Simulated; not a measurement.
`BCC(C)=O` + `N[AsH2]` → `B[AsH]N` + `CC(C)=O` at 500 K and 1 bar (ligand exchange at a B–C bond).

Calculated with an electronic-structure code (gas phase, PBE0-D4/def2-TZVP geometries, no zero-point term in ΔE). CBS: MP2 limit from def2 TZ/QZ plus the TZ coupled-cluster correction, frozen cores. For As outer-core shells are correlated without core-valence functions, which leaves a few kJ/mol of doubt a bond. Scalar relativity is left out up to krypton. One conformer a species, not always the lowest.

```tsv
species	CCSD(T)/CBS energy (Eh)	H − E (kJ/mol)	S (J/(mol·K))
`BCC(C)=O`	-218.31379	292.7	394.4
`N[AsH2]`	-2292.09958	135.7	301.1
`B[AsH]N`	-2317.47891	179.8	354.1
`CC(C)=O`	-192.94016	255.7	350.0
```

H − E and S are ideal-gas, rigid-rotor, harmonic terms from PBE0-D4/def2-TZVP, for one conformer and one mirror image of each species. 1 Eh = 2625.50 kJ/mol, R = 8.31446 J/(mol·K).

Question: By hand: ΔE, ΔH, ΔS and ΔG.

Answer: ΔE = (-2317.47891) + (-192.94016) − (-218.31379) − (-2292.09958) = -0.00570 Eh = -15.0 kJ/mol. Δ(H − E) = 179.8 + 255.7 − 292.7 − 135.7 = 7.1, so ΔH = -7.9 kJ/mol. ΔS = 354.1 + 350.0 − 394.4 − 301.1 = 8.6 J/(mol·K). ΔG = -7.9 − 500 × (8.6)/1000 = -12.2 kJ/mol.

Question: By hand: the equilibrium constant, and the temperature at which ΔG would vanish if ΔH and ΔS stayed fixed.

Answer: log₁₀ K = −ΔG/(RT ln 10) = 1.3. ΔH and −TΔS have one sign here, so there is no such temperature.

TΔS isn't small against ΔH here. A doubt of 5 kJ/mol in ΔE shifts log₁₀ K by 0.5 here. Other conformers and mirror images would add mixing entropy, several J/(mol·K) or more a flexible species. Modes under 60 cm⁻¹, often nearly free rotors, make the harmonic entropy too high. These are equilibria of isolated gas molecules and say nothing of rates. Largest T1 diagnostic: 0.014 (customary marks: 0.02 for closed shells, 0.045 for open ones).

ΔS is within the doubt of such terms, so its sign, and with it that verdict, could turn.

Wall times of runs on species here (6 to 12 atoms): PBE0-D4/def2-TZVP relaxation (4 runs), 14 to 79 s each; PBE0-D4/def2-TZVP vibrational analysis (4 runs), 45 s to 2.3 min each. They ran on 2 to 4 threads of Arm Neoverse V2 or Intel Xeon Platinum 8375C (where recorded). Some hosts were shared with other jobs. The program was a development build.
